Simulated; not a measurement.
BeZnSe2, ordered on the zincblende lattice (R3m) with 4 atoms a cell, relaxed with r2SCAN, was run under altered settings. All numbers are computed, without spin polarisation but where a row says otherwise.

```xyz
4
Lattice="1.9151 1.1057 6.2816 -1.9151 1.1057 6.2816 0.0000 -2.2114 6.2816" Properties=species:S:1:pos:R:3 pbc="T T T"
Be    1.9151    1.1057    6.2767
Zn    0.0000    0.0000    9.4001
Se    0.0000    0.0000    6.9633
Se    0.0000    0.0000   16.6198
```

The base run's other keys:
```yaml
kpoints:
  mp_grid: { grid: [4, 4, 4] }
hamiltonian:
  xc: hse06
scf:
  occupations: { method: fixed }
  n_extra_bands: 5
```

It takes 15 iterations with 1527 plane waves at 420 eV and 13 k points, and leaves a mean stress of +0.62 GPa. The gap over this mesh is 3.359 eV. It ran on 4 threads of Arm Neoverse N1, with other jobs on the host.

Outcomes, with energy and stress as changes against the base:

| setting | outcome | ΔF (meV/atom) | Δ mean stress (GPa) | gap on the mesh (eV) | iterations | wall time |
| --- | --- | --- | --- | --- | --- | --- |
| scf.exx.singularity: regularized | converged | +0.1 | 0.0 | 3.359 | 16 | 40 s |
| PBE hybrid, exx coeff 0.15, omega 0.1 1/Å | converged | – | +0.4 | 3.132 | 13 | 40 s |
| scf.exx.max_outer_iter: 2 | converged | 0.0 | 0.0 | 3.359 | 21 | 42 s |
| basis.xc_grid: 3 | converged | 0.0 | 0.0 | 3.359 | 16 | 41 s |

A dash marks a value that wasn't obtained or can't be compared. Stress is positive in compression. The base took 43 s.

- PBE hybrid, exx coeff 0.15, omega 0.1 1/Å. That is 15 % exact exchange, screened with ω = 0.1 1/Å, against HSE06's 25 % screened at 0.208 1/Å. The mean stress moves by +0.4 GPa and the gap on the mesh by -0.227 eV (to 3.132). Totals of different functionals aren't comparable. The program warns that on this mesh the truncation of the exchange isn't bounded, so part of the change can be an error of the mesh.

Within 1 meV an atom, 0.1 GPa and 0.005 eV of the base stay: scf.exx.singularity: regularized; scf.exx.max_outer_iter: 2; basis.xc_grid: 3.

Spin-orbit coupling is left out.

The stress of a hybrid is loosely converged in these runs.

The meshes of the hybrids are coarse, so their gaps aren't converged to the digits shown.
